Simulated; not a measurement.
CoPd: zone-centre modes

Computed with DFT PBE, scalar-relativistic, plane waves, PAW. Cutoff 420 eV, 24×24×14 k-points (Γ-centred), Gaussian smearing of 0.20 eV. Collinear spin, site moments 2.0, 0.3 μB. Phonons by linear response, acoustic sum rule imposed.

The cell, relaxed at this level:
```
Co Pd
1.0
     2.69535    0.00000    0.00000
    -1.34767    2.33424    0.00000
     0.00000    0.00000    4.26397
Co Pd
1 1
Cartesian
  0.0000 0.0000 0.0000
  1.3477 0.7781 2.1320
```

The structure comes from a generated guess, relaxed at this level; another structure or a mixture of phases may lie lower. In a metal, frequencies depend on the k mesh and the smearing, soft modes most.

(1) Is this structure stable against zone-centre distortions?

(2) List the optical modes at Γ (i marks imaginary ones).

Answers

(1) Yes, at Γ: no optical mode is imaginary. Strains and other wave vectors aren't tested by this run.

(2)
```json
{"frequency (cm⁻¹)": "131", "degeneracy": "2"}
{"frequency (cm⁻¹)": "246", "degeneracy": "1"}
```

Time and hardware: the PBE phonon run behind this took 39 min of wall time on one thread of Intel Xeon at 2.5 GHz (Skylake/Cascade Lake), with a peak memory of 2.4 GiB. The host was shared, and the program was a development build.
